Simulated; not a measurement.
## Co (hcp)

Computed with an electronic-structure code (plane waves, PAW, 420 eV cutoff): PBE, scalar-relativistic, collinear spin, Γ-centred 20×20×10 mesh, 0.05 eV Gaussian smearing. The datasets are the program's generated set soft_2.

```yaml
crystal:
  lattice:
    - [2.49338, 0.00000, 0.00000]
    - [-1.24669, 2.15933, 0.00000]
    - [0.00000, 0.00000, 4.03106]
  atoms:
    - { symbol: Co, position: [0.33333, 0.66667, 0.75000] }
    - { symbol: Co, position: [0.66667, 0.33333, 0.25000] }
```

The geometry is fixed. Moments are started on Co in several ways. Signs follow the order of those atoms. q is the propagation vector of an order in a doubled cell, in units of this cell's reciprocal vectors; doubled cells take an equivalent mesh or are counted from a ferromagnetic run in the same cell, unless said otherwise. Energies count from the first row, the state in which the cell was relaxed.

The starts:
- ferromagnetic
- no spin polarisation
- antiferromagnetic in the cell, signs +-
- antiparallel, q = (0, 0, 1/2), signs ++--
- antiparallel, q = (0, 1/2, 0), signs ++--
- small parallel moments

Problem. Which start ends lowest, and how far above it lies the solution without spin polarisation?

Solution. Lowest, alike within 0.5 meV/atom: ferromagnetic; antiferromagnetic in the cell, signs +- (which ended parallel); small parallel moments (which grew into the full parallel moments). Without spin polarisation the energy is 239 meV/atom higher.

```tsv
start	largest typed moment (μB)	ΔE (meV/atom)	gap on the mesh (eV)	P (GPa)	final spin moments (μB)
ferromagnetic	1.50	0.0	metal	0.0	Co 1.68
no spin polarisation	0.00	238.9	metal	-11.3	none
antiferromagnetic in the cell, signs +-	1.50	0.0	metal	0.0	Co 1.68
antiparallel, q = (0, 0, 1/2), signs ++--	1.50	122.4	metal	-1.2	Co 1.51, -1.51
antiparallel, q = (0, 1/2, 0), signs ++--	1.50	200.6	metal	-4.6	Co 1.17, -1.17
small parallel moments	0.50	0.0	metal	0.0	Co 1.68
```

1 further start is left out (unconverged or without a whole record).

These starts lost their opposed signs and ended with parallel moments: antiferromagnetic in the cell, signs +-.

The program noted a lower state or an instability beside: antiparallel, q = (0, 0, 1/2), signs ++--; antiparallel, q = (0, 1/2, 0), signs ++--. The lower rows of the table may be what it saw.

The atoms aren't at rest in: antiparallel, q = (0, 0, 1/2), signs ++-- (forces up to 0.70 eV/Å), so relaxing would lower that row.

The cell was relaxed in the state of the first row, and its shape doesn't suit: antiparallel, q = (0, 1/2, 0), signs ++-- (uneven stress of 2.7 GPa).

Without spin polarisation the pressure is 11.3 GPa lower than in the lowest state, so the magnetic solution wants the larger cell.

Only orders that fit these small cells were tried.

Site moments are of spin, integrated over atomic spheres.

The open shells may stand above their lowest state.

Run times: 7 of the runs behind this (inputs of 2 to 4 atoms) took 2.7 to 72 s of wall time each (median 33 s), on 2 threads (processor not recorded). For example: PBE single point (5 runs, 2 to 4 atoms), 2.7 to 72 s each; PBE cell relaxation (2 atoms), 63 s. Each time covers all that its run computed. The program was a development build.
